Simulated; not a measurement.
The cell of Fe2As is invented: random cell by space group and Wyckoff sites (P-3m1, No. 164). The dimensions are guesses.

```
CELL_PARAMETERS angstrom
3.73600 0.00000 0.00000
-1.86800 3.23547 0.00000
0.00000 0.00000 4.24423
ATOMIC_POSITIONS crystal
Fe 0.33333 0.66667 0.85646
Fe 0.66667 0.33333 0.14354
As 0.00000 0.00000 0.00000
```

Level of theory: DFT PBE, scalar-relativistic, plane waves, PAW. Cutoff 420 eV, Gaussian smearing, Γ-centred meshes. Cell and atoms relax first on a coarse mesh, the cell is then made exact in the group found at 0.06 to 0.08 Å, and last on a converged mesh; the steps can't lower the symmetry of their start. Collinear spin, starting moments Fe 4.0 (×2) μB.

A guess keeps its type if space group and coordination stay and the shape of the cell changes little (axis ratios within about 15 %, angles within 6°); the volume may change.

Problem. Does it keep its structure type, or change into something else?

Solution. It doesn't keep its type. The symmetry stays P-3m1 (No. 164). The volume per atom shrinks by 26.9 %, from 17.1 to 12.5 Å³. The shortest distance goes from 2.24 Å (Fe–As) to 2.39 Å (Fe–As). The ratio c/a of the conventional cell changes by a factor of 0.62. Counting neighbours within 15 % of an atom's shortest distance, the start has As 6, Fe 6 and the end As 6, Fe 9. In detail, at the end Fe is surrounded by 3 As at 2.39 Å, 8 Fe at 2.64–2.78 Å and 3 As at 3.07 Å; around As lie 6 Fe at 2.39 Å, 2 As at 2.78 Å and 6 Fe at 3.07 Å.

```yaml
crystal:
  lattice:
    - [3.94403, 0.00000, 0.00000]
    - [-1.97202, 3.41563, 0.00000]
    - [0.00000, 0.00000, 2.78392]
  atoms:
    - { symbol: Fe, position: [0.33333, 0.66667, 0.74128] }
    - { symbol: Fe, position: [0.66667, 0.33333, 0.25872] }
    - { symbol: As, position: [0.00000, 0.00000, 0.00000] }
```

Formation energies are uncorrected and refer to the elements' standard structures at the same level.

Problem. At what energy does it end?

Solution. +0.11 eV/atom. The separate elements lie lower, so it is unstable against them.

The last run used collinear spin, a 12×12×12 mesh for its 3-atom cell and Gaussian smearing of 0.10 eV. The reference form of As is held partly by dispersion forces, which this level lacks. Another magnetic order may lie lower. A structure relaxed within its symmetry needn't be a true minimum. Another cell of the same search, in P4/nmm, lies 173 meV/atom lower, so this cell isn't the stable form at this level.

Cost: 3 of the runs behind this (PBE cell relaxation; inputs of 3 to 6 atoms) took 2 to 7.4 min of wall time each, on one thread of Intel Xeon at 2.7 GHz. Launch command: `dft run input.yaml --threads 1 --pin off --max-ram 2560MiB --backend cpu --events-out ev --progress --plain --runs-dir out`. The hosts were shared, so the times are rough. The program was a development build.
